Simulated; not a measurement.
# Mg2Si: band gap under strain, part 2 of 2

Plane waves, PAW. The steps go on from the part before.

**7. +3.0 % strain along z alone: HSE06**

File input.yaml:

```yaml
crystal:
  lattice:
    - [0.0, 3.1689631855, 3.264032081]
    - [3.1689631855, 0.0, 3.264032081]
    - [3.1689631855, 3.1689631855, 0.0]
  atoms:
    - { symbol: Si, position: [0.0, 0.0, 0.0] }
    - { symbol: Mg, position: [0.25, 0.25, 0.25] }
    - { symbol: Mg, position: [0.75, 0.75, 0.75] }
kpoints:
  mp_grid: { grid: [6, 6, 6] }
  band_path:
    path:
      - [0.0, 0.0, 0.0]
      - [0.5, 0.0, 0.5]
      - [0.625, 0.25, 0.625]
      - [0.375, 0.375, 0.75]
      - [0.5, 0.5, 0.5]
      - [0.5, 0.25, 0.75]
      - [0.0, 0.5, 0.5]
    npoints: 1
hamiltonian:
  xc: hse06
scf:
  occupations: { method: fixed }
  n_extra_bands: 4
output:
  forces: true
  stress: true
  eigenvalues: true
  write_density: true
  write_potential: true
  elf: true
  volumetric_format: npy
```

The log of the run (excerpt; [...] marks lines left out):

```text
Warning: output.stress: scf.convergence.dr2_threshold = 1e-7 eV (the SCF's general default) is looser than the 3e-10 eV advised for a printed stress (1e-10 eV for each atom of the cell: 3). What an SCF threshold leaves in a stress goes as its square root, and in the free energy as the [...]
Warning: output.stress: scf.exx.energy_threshold = 1e-6 eV is looser than the 3e-8 eV advised for a stress under a hybrid functional (1e-8 eV for each atom of the cell: 3). Every SCF of the exchange loop can meet its threshold on dr2 while the loop round them stops early: no threshold on [...]
scf.n_extra_bands = 4 over 12 filled bands (N_el = 24.0): the run solves 16 bands
[...]
Pseudopotentials: kind: paw
Pseudopotential: Si, paw, valence charge 4, recommended cutoff 420 eV (normal), Si.paw
Pseudopotential: Mg, paw, valence charge 10, recommended cutoff 420 eV (normal), Mg.paw
Functional definition: HSE06
[...]
davidson cushion auto → on  (no smearing: the cushion is to keep the highest requested band from converging to the state above it; pin scf.eigensolver.cushion to override)
Crystal: 3 atoms, lattice volume = 65.557 Å³
[...]
hybrid outer 2: dexx = +1.570e-7 eV, tail = 3.60e-8 eV, Δε = 1.76e-3 eV (about 1.12e-4 eV left of the loop's levels)
NSCF: frozen V_eff on 7 k-points
hybrid SCF converged: 2 outer / 9 inner (+5 warm-up), last move |dexx| = 1.57e-7 eV, tail = 3.60e-8 eV
Stability not checked: this state was not tested for a lower state beside it, because the functional holds exact exchange (a hybrid, or Hartree-Fock), whose exchange loop this test does not read (fock_operator; see scf.lower_state_search)
Free energy (F): -4484.969896 eV
Frozen-core exchange: fock
[...]
E sigma→0 (E₀):  -4484.969896 eV
Fermi energy:    5.493938 eV
[...]
--- Forces (eV/Å), atoms counted from 1 ---
  atom   1  Si     0.00000000     0.00000000    -0.00000000
  atom   2  Mg     0.00000000     0.00000000     0.00000000
  atom   3  Mg     0.00000000     0.00000000     0.00000000
[...]
--- Stress (GPa, compression-positive) ---
       -0.653208       0.000000       0.000000
        0.000000      -0.653208       0.000000
        0.000000      -0.000000      -3.599088
  P = ⅓ Tr σ = -1.6352 GPa (-16.352 kbar)
--- Band table (eV; the first three rows and the last of 30) ---
  k-point 0: bands = ["-75.8306", "-75.8276", "-40.7279", "-40.7279", "-40.7181", "-40.7133", "-40.7133", "-40.7090", "-4.6791", "5.3554", "5.4939", "5.4939", "7.7844", "8.4986", "8.4986", "8.6555"]
[...]
```

Run time: 25 s. Hardware: 1 × NVIDIA H100 80GB HBM3 with 2 threads of AMD EPYC 7R13 (Zen 3), shared host; peak host memory 2.5 GiB.

HSE06 gives an indirect gap of 0.50 eV, from Γ to X; the least direct gap is 2.29 eV.

**8. +4.0 % strain along z alone: PBE**

It is tetragonal, I4/mmm (No. 139); a = 4.482 Å, c = 6.591 Å in the conventional setting, 22.06 Å³ an atom. Si has 8 Mg at 2.78 Å; Mg has 4 Si at 2.78 Å and 4 Mg at 3.17 Å.

File input.yaml:

```yaml
crystal:
  lattice:
    - [0.0, 3.1689631855, 3.2957217129]
    - [3.1689631855, 0.0, 3.2957217129]
    - [3.1689631855, 3.1689631855, 0.0]
  atoms:
    - { symbol: Si, position: [0.0, 0.0, 0.0] }
    - { symbol: Mg, position: [0.25, 0.25, 0.25] }
    - { symbol: Mg, position: [0.75, 0.75, 0.75] }
kpoints:
  mp_grid: { grid: [8, 8, 8] }
  band_path:
    path:
      - [0.0, 0.0, 0.0]
      - [0.5, 0.0, 0.5]
      - [0.625, 0.25, 0.625]
      - [0.375, 0.375, 0.75]
      - [0.5, 0.5, 0.5]
      - [0.5, 0.25, 0.75]
      - [0.0, 0.5, 0.5]
    npoints: 1
hamiltonian:
  xc: pbe
scf:
  occupations: { method: fermi_dirac, width: 0.02 }
  n_extra_bands: 4
output:
  forces: true
  stress: true
  eigenvalues: true
```

Started as:

```console
dft run input.yaml --threads 2 --pin off --max-ram 29491MiB --backend cpu --events-out ev --progress --plain --runs-dir out
```

The log of the run:

```text
scf.n_extra_bands = 4 over 12 filled bands (N_el = 24.0): the run solves 16 bands
[... 9 set-up lines as earlier in the session ...]
Crystal: 3 atoms, lattice volume = 66.193 Å³
Basis set: ecut = 420 eV, 1283 PW (Γ), exchange–correlation on 64×64×60 points (8 copies of the dense FFT grid, shifted against one another)
Bands: 16, of which v1, the nominal top of the filled ones, is band 12 counted from 1 (11 counted from 0)
[... 2 set-up lines as earlier in the session ...]
k-points: 59 of 512
[... 8 set-up lines as earlier in the session ...]
SCF iter   1: F=—  HF=-4483.871319 eV  |F-HF|=—  |Δ(HF+E_count)|=         —  Δρ=3.87e-3  dr2=2.66e-2  ethr=1.77e-3  ⟨swp⟩=6.1  Hψ=5023  notcnv=0
preconditioner: auto → none  [insulator: Δε(μ)=0.059 eV  Ē_g=6.875 eV  σ=0.020 eV  W_gap=0.63  n_scr=14 (ndim 8)  ℏωp=12.9 eV  f_vac=0.013  D(μ)=0.14/eV (n_scr^D=0)  ε∞_Penn≈4.5]
SCF iter   2: F=—  HF=-4483.863053 eV  |F-HF|=—  |Δ(HF+E_count)|=   8.27e-3  Δρ=1.00e-3  dr2=7.42e-4  ethr=1.11e-4  ⟨swp⟩=2.9  Hψ=1914  notcnv=0
SCF iter   3: F=—  HF=-4483.863126 eV  |F-HF|=—  |Δ(HF+E_count)|=   7.26e-5  Δρ=4.59e-4  dr2=1.73e-4  ethr=3.09e-6  ⟨swp⟩=1.1  Hψ=951  notcnv=0
SCF iter   4: F=—  HF=-4483.863160 eV  |F-HF|=—  |Δ(HF+E_count)|=   3.47e-5  Δρ=1.94e-5  dr2=2.44e-7  ethr=7.19e-7  ⟨swp⟩=1.4  Hψ=970  notcnv=0
SCF iter   5: F=—  HF=-4483.863142 eV  |F-HF|=—  |Δ(HF+E_count)|=   1.80e-5  Δρ=4.05e-6  dr2=7.49e-9  ethr=1.02e-9  ⟨swp⟩=2.1  Hψ=1246  notcnv=0
SCF iter   6: F=-4483.863142 eV  HF=-4483.863142 eV  |F-HF|=2.64e-11  |Δ(HF+E_count)|=   6.57e-9  Δρ=4.21e-7  dr2=1.63e-10  ethr=3.12e-11  ⟨swp⟩=2.0  Hψ=2985  notcnv=0
SCF 1 converged in 6 iterations: F = -4483.863142 eV  dr2 = 1.63e-10
NSCF: frozen V_eff on 7 k-points
SCF converged after 6 iterations
Free energy (F): -4483.863142 eV
Harris-Foulkes:  -4483.863142 eV  (|F-HF|=2.64e-11)
Internal energy: -4483.863091 eV  (E = F + TS)
E sigma→0 (E₀):  -4483.863117 eV
Entropy (-TS):   -0.000051 eV (-0.017 meV/atom)
Fermi energy:    5.735301 eV
--- Per-component energies (eV) ---
  E_band       = -711.336972
  E_kinetic    = 189.708474
  E_local      = -3425.733013  (includes V_loc(G=0)·N_el)
  E_nonlocal   = 216.744754
  E_hartree    = 1243.576822
  E_xc         = -112.221703
  E_vxc        = -120.340511  (∫ρ·V_xc dr)
  E_paw        = -1097.726013  (= ΣΔE_a)
  E_vpaw       = -58.870499  (= ΣTr[D̂ρ^β])
  E_aug_tail   = -0.000001  (compensation charges beyond the density's cutoff)
  E_ewald      = -1498.212411
  E_smearing   = -0.000051  (= −TS)
  E_closure    = -0.000000  (closes the sum)
  Σ components = -4483.863142   (vs F -4483.863142, Δ=0.00e0)
--- Forces (eV/Å), atoms counted from 1 ---
  atom   1  Si    -0.00000000     0.00000000    -0.00000000
  atom   2  Mg     0.00000000    -0.00000000    -0.00000000
  atom   3  Mg    -0.00000000    -0.00000000     0.00000000
  max |Σ_I F_I| component: 5.55e-17 eV/Å
--- Stress (GPa, compression-positive) ---
       -0.160214       0.000000      -0.000000
        0.000000      -0.160214      -0.000000
       -0.000000      -0.000000      -3.725199
  P = ⅓ Tr σ = -1.3485 GPa (-13.485 kbar)
--- Band table (eV; the first three rows and the last of 59) ---
  k-point 0: bands = ["-70.3741", "-70.3714", "-37.1369", "-37.1369", "-37.1249", "-37.1215", "-37.1215", "-37.1168", "-3.3586", "5.4898", "5.6686", "5.6686", "7.2750", "8.0777", "8.0777", "8.2772"]
  k-point 1: bands = ["-70.3740", "-70.3715", "-37.1363", "-37.1363", "-37.1246", "-37.1222", "-37.1221", "-37.1171", "-3.2224", "4.4616", "5.3900", "5.5306", "7.5098", "8.3535", "8.4422", "8.7952"]
  k-point 2: bands = ["-70.3737", "-70.3718", "-37.1348", "-37.1347", "-37.1240", "-37.1238", "-37.1238", "-37.1180", "-2.8358", "2.8669", "5.0893", "5.2870", "7.1181", "8.5494", "8.6427", "10.2558"]
  k-point 58: bands = ["-70.3735", "-70.3720", "-37.1380", "-37.1380", "-37.1286", "-37.1206", "-37.1206", "-37.1137", "-1.5184", "1.0670", "3.8574", "3.8574", "5.9679", "6.2398", "13.4077", "13.4077"]
```

Wall time 1.3 s (2 threads of AMD EPYC 7R13 (Zen 3), shared host); peak memory 0.49 GiB.

Gap with PBE: 0.13 eV, valence top at Γ, conduction bottom at X. Least direct gap: 1.61 eV.

Near the gap, in eV above the top of the last filled band v; c is the band after it:

```
point    v−1      v     c   c+1
    Γ   0.00   0.00  1.61  2.41
    X  -2.07  -1.97  0.13  0.18
    U  -3.44  -1.71  0.55  2.73
    K  -3.36  -1.49  0.82  3.13
    L  -0.88  -0.61  1.02  2.43
    W  -3.47  -2.61  2.69  3.36
```

**9. +4.0 % strain along z alone: r2SCAN**

input.yaml, as its differences from that of step 8:

```diff
@@ -22,3 +22,3 @@
 hamiltonian:
-  xc: pbe
+  xc: r2scan
 scf:
```

Started as:

```console
dft run input.yaml --threads 2 --pin off --max-ram 29491MiB --backend cpu --events-out ev --progress --plain --runs-dir out
```

The log of the run (excerpt; [...] marks lines left out):

```text
scf.n_extra_bands = 4 over 12 filled bands (N_el = 24.0): the run solves 16 bands
[...]
[... 4 set-up lines as earlier in the session ...]
[...]
Crystal: 3 atoms, lattice volume = 66.193 Å³
Basis set: ecut = 500 eV, 1721 PW (Γ), exchange–correlation on 144×144×144 points (64 copies of the dense FFT grid, shifted against one another)
Bands: 16, of which v1, the nominal top of the filled ones, is band 12 counted from 1 (11 counted from 0)
[... 2 set-up lines as earlier in the session ...]
k-points: 59 of 512
[...]
NSCF: frozen V_eff on 7 k-points
SCF converged after 6 iterations
Free energy (F): -4492.449564 eV
[...]
E sigma→0 (E₀):  -4492.449564 eV
Entropy (-TS):   -0.000000 eV (-0.000 meV/atom)
Fermi energy:    5.786199 eV
[...]
--- Forces (eV/Å), atoms counted from 1 ---
  atom   1  Si    -0.00000000     0.00000000    -0.00000000
  atom   2  Mg     0.00000000     0.00000000    -0.00000000
  atom   3  Mg    -0.00000000     0.00000000     0.00000000
[...]
--- Stress (GPa, compression-positive) ---
       -0.773101       0.000000      -0.000000
        0.000000      -0.773101      -0.000000
       -0.000000      -0.000000      -4.733892
  P = ⅓ Tr σ = -2.0934 GPa (-20.934 kbar)
--- Band table (eV; the first three rows and the last of 59) ---
  k-point 0: bands = ["-73.3881", "-73.3854", "-38.4966", "-38.4966", "-38.4842", "-38.4805", "-38.4805", "-38.4756", "-3.8325", "5.4144", "5.6028", "5.6028", "7.7731", "8.2618", "8.2618", "8.4791"]
[...]
```

Run time: 3.3 s. Hardware: 2 threads of AMD EPYC 7R13 (Zen 3), shared host; peak memory 0.71 GiB.

Gap with r2SCAN: 0.37 eV, valence top at Γ, conduction bottom at X. Least direct gap: 2.10 eV.

Stress along x, y, z: -0.77, -0.77, -4.73 GPa (compression positive).

**10. +4.0 % strain along z alone: HSE06**

input.yaml, as its differences from that of step 9:

```diff
@@ -10,3 +10,3 @@
 kpoints:
-  mp_grid: { grid: [8, 8, 8] }
+  mp_grid: { grid: [6, 6, 6] }
   band_path:
@@ -22,3 +22,3 @@
 hamiltonian:
-  xc: r2scan
+  xc: hse06
 scf:
@@ -30 +30,5 @@
   eigenvalues: true
+  write_density: true
+  write_potential: true
+  elf: true
+  volumetric_format: npy
```

The log of the run (excerpt; [...] marks lines left out):

```text
Warning: output.stress: scf.convergence.dr2_threshold = 1e-7 eV (the SCF's general default) is looser than the 3e-10 eV advised for a printed stress (1e-10 eV for each atom of the cell: 3). What an SCF threshold leaves in a stress goes as its square root, and in the free energy as the [...]
Warning: output.stress: scf.exx.energy_threshold = 1e-6 eV is looser than the 3e-8 eV advised for a stress under a hybrid functional (1e-8 eV for each atom of the cell: 3). Every SCF of the exchange loop can meet its threshold on dr2 while the loop round them stops early: no threshold on [...]
scf.n_extra_bands = 4 over 12 filled bands (N_el = 24.0): the run solves 16 bands
[...]
[... 4 set-up lines as earlier in the session ...]
[...]
Crystal: 3 atoms, lattice volume = 66.193 Å³
Basis set: ecut = 420 eV, 1283 PW (Γ), exchange–correlation on 64×64×60 points (8 copies of the dense FFT grid, shifted against one another)
[...]
hybrid outer 2: dexx = +1.527e-7 eV, tail = 3.34e-8 eV, Δε = 1.88e-3 eV (about 1.15e-4 eV left of the loop's levels)
NSCF: frozen V_eff on 7 k-points
hybrid SCF converged: 2 outer / 9 inner (+5 warm-up), last move |dexx| = 1.53e-7 eV, tail = 3.34e-8 eV
Stability not checked: this state was not tested for a lower state beside it, because the functional holds exact exchange (a hybrid, or Hartree-Fock), whose exchange loop this test does not read (fock_operator; see scf.lower_state_search)
Free energy (F): -4484.953400 eV
Frozen-core exchange: fock
[...]
E sigma→0 (E₀):  -4484.953400 eV
Entropy (-TS):   -0.000000 eV (-0.000 meV/atom)
Fermi energy:    5.673968 eV
[...]
--- Forces (eV/Å), atoms counted from 1 ---
  atom   1  Si     0.00000000    -0.00000000    -0.00000000
  atom   2  Mg     0.00000000    -0.00000000    -0.00000000
  atom   3  Mg    -0.00000000     0.00000000     0.00000000
[...]
--- Stress (GPa, compression-positive) ---
       -0.825368       0.000000      -0.000000
        0.000000      -0.825368      -0.000000
       -0.000000      -0.000000      -4.700689
  P = ⅓ Tr σ = -2.1171 GPa (-21.171 kbar)
--- Band table (eV; the first three rows and the last of 30) ---
  k-point 0: bands = ["-75.9349", "-75.9320", "-40.8330", "-40.8330", "-40.8203", "-40.8182", "-40.8182", "-40.8125", "-4.7125", "5.2468", "5.4323", "5.4323", "7.6369", "8.3893", "8.3893", "8.5983"]
[...]
```

Run time: 36 s. Hardware: 1 × NVIDIA H100 80GB HBM3 with 2 threads of AMD EPYC 7R13 (Zen 3), shared host; peak host memory 2.5 GiB.

Gap with HSE06: 0.48 eV, valence top at Γ, conduction bottom at X. Least direct gap: 2.20 eV.

**11. What strain did**

The summary covers parts 1 to 2. Changes of volume or cell count from the first structure of part 1.

Least gap in eV (negative: overlap), with the change from the unstrained cell in brackets:

| state | volume change (%) | PBE | r2SCAN | HSE06 |
| --- | --- | --- | --- | --- |
| +2.0 % strain along z alone | +2.0 | 0.17 (-0.03) | 0.41 (-0.04) | 0.52 (-0.04) |
| +3.0 % strain along z alone | +3.0 | 0.15 (-0.05) | 0.39 (-0.06) | 0.50 (-0.06) |
| +4.0 % strain along z alone | +4.0 | 0.13 (-0.07) | 0.37 (-0.08) | 0.48 (-0.08) |

In words: The largest move of the HSE06 gap in the table is -0.079 eV, under +4.0 % strain along z alone. PBE and HSE06 differ by 0.36 eV on the unstrained gap, and by at most 0.01 eV on its change: the two disagree on the size of the gap but agree on its response to strain.
